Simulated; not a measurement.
La2S3 with one atom moved: La-139 NMR of the central transition

Cell: a COD entry, relaxed with r2SCAN at fixed cell and then changed (atom 2 (La) moved by 0.05 Å).

```xyz
20
Lattice="7.6600 0.0000 0.0000 0.0000 4.2200 0.0000 0.0000 0.0000 15.9500" Properties=species:S:1:pos:R:3 pbc="T T T"
La    1.1313    1.0550    3.2683
La    2.7063    3.2055   11.2717
La    4.9613    1.0550    4.7067
La    6.5287    3.1650   12.6817
La    5.8517    1.0550    8.6784
La    5.6383    3.1650    0.7034
La    2.0217    1.0550   15.2466
La    1.8083    3.1650    7.2716
S     0.1058    1.0550    6.2328
S     3.7242    3.1650   14.2078
S     3.9358    1.0550    1.7422
S     7.5542    3.1650    9.7172
S     1.1209    1.0550   12.4435
S     2.7091    3.1650    4.4685
S     4.9509    1.0550   11.4815
S     6.5391    3.1650    3.5065
S     2.8404    1.0550    9.0407
S     0.9896    3.1650    1.0657
S     6.6704    1.0550   14.8843
S     4.8196    3.1650    6.9093
```

Atom numbers follow the list; atoms alike are taken as one site, whose name carries the number of the first.

Computed with an electronic-structure code: DFT, r2SCAN, plane waves and PAW, scalar-relativistic, 500 eV cutoff, Γ-centred 4×7×2 k-points, Fermi–Dirac smearing 0.02 eV.

La-139 has I = 7/2 and Q = 206.0 mb (Pyykkö 2018); at 9.4 T its Larmor frequency is ν₀ = 57.0 MHz (from the bare nuclear moment; shielding lowers the observed one by a per cent or two). Only the quadrupole interaction is simulated: positions count from each site's isotropic chemical shift, and shift anisotropy, dipolar and J coupling are left out.

**Question.** Give C_Q, η, the quadrupolar product P_Q = |C_Q|(1 + η²/3)^½, the second-order isotropic shift and the breadth of the pattern (static powder) for each La site.

**Answer.** 

| site | first shell | C_Q (MHz) | η | P_Q (MHz) | δ_QIS (ppm) | breadth (kHz) |
| --- | --- | --- | --- | --- | --- | --- |
| La1 | 8 S at 2.90–3.19 Å | -37.7 | 0.48 | 39.2 | -1206 | 476 |
| La2 | 8 S at 2.86–3.21 Å | -36.9 | 0.49 | 38.3 | -1155 | 457 |
| La3 | 8 S at 2.90–3.19 Å | -37.8 | 0.48 | 39.2 | -1207 | 476 |
| La4 | 8 S at 2.90–3.19 Å | -37.7 | 0.50 | 39.3 | -1212 | 481 |
| La5 | 7 S at 2.90–3.11 Å | -24.7 | 0.45 | 25.5 | -510 | 199 |
| La6 | 7 S at 2.90–3.11 Å | -24.8 | 0.44 | 25.6 | -515 | 201 |
| La7 | 7 S at 2.90–3.11 Å | -24.4 | 0.41 | 25.1 | -496 | 191 |
| La8 | 7 S at 2.90–3.11 Å | -25.0 | 0.44 | 25.8 | -523 | 203 |

δ_QIS = −(ν_Q²/30ν₀²)[I(I+1) − 3/4](1 + η²/3) × 10⁶ ppm with ν_Q = 3|C_Q|/[2I(2I−1)]; it falls as 1/B₀² in ppm, and the breadth as 1/B₀ in kHz.

Without spin–orbit coupling (the program notes it for La) the gradients can shift by some per cent, and by up to a factor of two, as the program warns.

Time and hardware: the run behind this (20 atoms in its input) took 48 s of wall time on 4 threads of AMD EPYC 9R45 (Zen 5). The command was `dft run input.yaml --threads 4 --pin off --max-ram 8192MiB --backend cpu --events-out ev --progress --plain --runs-dir out`. The host was shared with other jobs. The program was a development build.
